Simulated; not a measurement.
Is this SnSe structure stable?

It was reached by relaxing an invented guess, and it needn't be the stable form of this composition.

Method: DFT PBE, scalar-relativistic, plane waves, PAW. Cutoff 420 eV, Γ-centred 6×4×4 mesh (8-atom cell), Gaussian smearing of 0.02 eV, no spin polarisation.

```cif
data_structure
_symmetry_space_group_name_H-M 'P1'
_symmetry_Int_Tables_number 1
_cell_length_a 6.1627
_cell_length_b 7.1389
_cell_length_c 7.1539
_cell_angle_alpha 79.792
_cell_angle_beta 64.726
_cell_angle_gamma 64.708
_cell_volume 257.32
loop_
_atom_site_label
_atom_site_type_symbol
_atom_site_symmetry_multiplicity
_atom_site_Wyckoff_symbol
_atom_site_fract_x
_atom_site_fract_y
_atom_site_fract_z
_atom_site_occupancy
Sn1 Sn 1 a 0.31354 0.77443 0.63429 1
Sn2 Sn 1 a 0.71893 0.22551 0.36571 1
Sn3 Sn 1 a 0.08499 0.63382 0.22759 1
Sn4 Sn 1 a 0.94678 0.36616 0.77234 1
Se1 Se 1 a 0.55224 0.63263 0.23034 1
Se2 Se 1 a 0.41580 0.36743 0.76975 1
Se3 Se 1 a 0.78268 0.77083 0.63546 1
Se4 Se 1 a 0.18504 0.22919 0.36452 1
```

Energies over the elements count from the elements' standard structures at the same level, with no fitted energy shifts. The references include grey tin.

Question: These tests were run: energy against the elements; phonons at Γ. What do they show?

Answer:

| test | result |
| --- | --- |
| energy against the elements | −0.391 eV/atom |
| phonons at Γ | lowest optical mode 41 cm⁻¹ |

It fails none of these tests. Whether a mixture of other phases lies lower isn't tested here. Phonons away from Γ weren't computed.

Weakly bound directions are ill-defined at this level, which has no dispersion term. The reference form of Se is held partly by dispersion forces, which this level lacks. The run for the phonons used a 6×4×4 k mesh.

Wall times, where recorded: PBE single point (8 atoms), 14 s; PBE cell relaxation (8 atoms), 60 s; PBE phonon run, 27 min. They ran on 4 threads of Arm Neoverse V2. Launch command: `dft run input.yaml --threads 4 --pin off --max-ram 8192MiB --backend cpu --events-out ev --progress --plain --runs-dir out`. This isn't a like-for-like benchmark. The hosts were shared, and the program was a development build.
